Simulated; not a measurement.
## Relativity in LaN

```
La N
1.0
     0.00000    2.80644    2.80644
     2.80644    0.00000    2.80644
     2.80644    2.80644    0.00000
La N
1 1
Direct
  0.00000 0.00000 0.00000
  0.25000 0.25000 0.25000
```

Atom numbers follow the list: La1, N2.

The structure comes from a relaxation in the same program, started in the zincblende type, and has space group F-43m. Whether it is a known phase or the ground state wasn't checked.

One fixed cell is solved with PBE by LAPW (all electrons) under different relativistic treatments. Pressure is positive in compression.

The runs use a Γ-centred 11×11×11 k mesh, Fermi–Dirac smearing of 0.05 eV, basis error target 1 meV/atom, no spin polarisation.

```csv
setting,P (GPa),gap on the k mesh (eV)
scalar-relativistic,0.03,1.23
non-relativistic,?,1.30
with spin–orbit coupling,?,1.14
"scalar-relativistic, point nuclei",0.02,1.22
```

Question: Fill in "P (GPa)" for the row "non-relativistic".

Answer: -0.31.

Question: Give the missing entry: row "with spin–orbit coupling", column "P (GPa)".

Answer: -0.03.

Cost: 4 timed runs behind this (inputs of 2 atoms) needed 28 s to 2.8 min of wall time each, on one thread (processor not recorded). Launch command of the longest: `dft run input.yaml --threads 1 --pin off --max-ram 2048MiB --backend cpu --events-out ev --progress --plain --runs-dir out`. The program was a development build.
